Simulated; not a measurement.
# Relaxation: MnPt

Run with:

```bash
dft run input.yaml --threads 2 --pin off --max-ram 2560MiB --backend cpu --events-out ev --progress --plain --runs-dir out
```

Input:

```yaml
crystal:
  lattice:
    - [3.169222, 0.0, 0.0]
    - [0.0, 3.169222, 0.0]
    - [0.0, 0.0, 3.169222]
  atoms:
    - { symbol: Pt, position: [0.5, 0.5, 0.5] }
    - { symbol: Mn, position: [0.0, 0.0, 0.0] }
kpoints:
  mp_grid: { grid: [7, 7, 7], shift: [0, 0, 0] }
magnetization:
  noncollinear: true
  spin_orbit: true
scf:
  occupations: { method: fermi_dirac, width: 0.0584 }
  lower_state_search: "off"
hamiltonian:
  pseudopotentials: { kind: paw_fr }
  xc: r2scan
  hubbard:
    projectors: all-electron-ortho-atomic
    sites: [{ species: Pt, l: d, u_eff: 5.31 }]
basis:
  ecutwfc: 500
  fft_grid_basis: typed
relax:
  max_steps: 60
  cell: { p_target: 20.0 }
  f_tol: 0.03
output:
  forces: true
  stress: true
  eigenvalues: true
  bader: true
  populations: true
  elf: true
  write_potential: true
  volumetric_format: npy
  dos:
    e_range: [-12, 8]
    de: 0.05
    projected: { site_lists: { Mn: [Mn], Pt: [Pt] } }
    method: { smearing: { sigma: 0.1, scheme: gaussian } }
  write_density: true
checkpoint:
  read: saved_state
```

Origin of the cell: a known structure type with other elements, at an estimated volume, so it need not be a known compound.

The saved state is a converged single point of the same cell.

Steps («new basis» is an SCF on plane waves selected anew at the same cell):

```tsv
step	ΔH (meV/atom)	max force component (eV/Å)	P (GPa)	volume (Å³)	SCF iterations	step was
1	0.0	0.000	-27.38	31.83	9	accepted
2	-527.8	0.000	-4.92	27.40	9	accepted
3	-585.9	0.000	41.05	23.75	8	accepted
4	-625.7	0.000	17.04	25.29	9	accepted
5	-626.8	0.000	19.99	25.07	6	accepted
6	-625.9	0.000	19.92	25.07	8	new basis
7	-625.9	0.000	20.00	25.07	4	accepted
8	-625.9	0.000	20.00	25.07	6	new basis
```

Step 1, with forces in eV/Å:

```xyz
2
Lattice="3.169 0.000 0.000 0.000 3.169 0.000 0.000 0.000 3.169" Properties=species:S:1:pos:R:3:forces:R:3 pbc="T T T" step=1
Pt    1.585    1.585    1.585    0.000    0.000    0.000
Mn    0.000    0.000    0.000    0.000    0.000    0.000
```

Step 2, with forces in eV/Å:

```xyz
2
Lattice="3.015 0.000 0.000 0.000 3.015 0.000 0.000 0.000 3.015" Properties=species:S:1:pos:R:3:forces:R:3 pbc="T T T" step=2
Pt    1.507    1.507    1.507    0.000    0.000    0.000
Mn    0.000    0.000    0.000    0.000    0.000    0.000
```

Step 3, with forces in eV/Å:

```xyz
2
Lattice="2.874 0.000 0.000 0.000 2.874 0.000 0.000 0.000 2.874" Properties=species:S:1:pos:R:3:forces:R:3 pbc="T T T" step=3
Pt    1.437    1.437    1.437    0.000    0.000    0.000
Mn    0.000    0.000    0.000    0.000    0.000    0.000
```

Step 4, with forces in eV/Å:

```xyz
2
Lattice="2.935 0.000 0.000 0.000 2.935 0.000 0.000 0.000 2.935" Properties=species:S:1:pos:R:3:forces:R:3 pbc="T T T" step=4
Pt    1.468    1.468    1.468    0.000    0.000    0.000
Mn    0.000    0.000    0.000    0.000    0.000    0.000
```

Step 8, with forces in eV/Å:

```xyz
2
Lattice="2.927 0.000 0.000 0.000 2.927 0.000 0.000 0.000 2.927" Properties=species:S:1:pos:R:3:forces:R:3 pbc="T T T" step=8
Pt    1.463    1.463    1.463    0.000    0.000    0.000
Mn    0.000    0.000    0.000    0.000    0.000    0.000
```

| Item | Value |
| --- | --- |
| Enthalpy lowered by | 625.9 meV/atom |
| Volume change | -21.25 % |
| Final pressure | 20.00 GPa |
| Relaxation steps listed | 8 |
| Gap on the mesh | none (metal) |

Caveats: the k mesh is coarse if the cell is a metal; the relaxation held the start's symmetry, so the end may be a saddle point; the run holds no moments, so a magnetic state may lie lower.

The run took 89 s on 2 threads of Intel(R) Xeon(R) Platinum 8375C CPU @ 2.90GHz (Ice Lake), with other jobs on the host, peak memory 0.68 GiB, from a saved density.
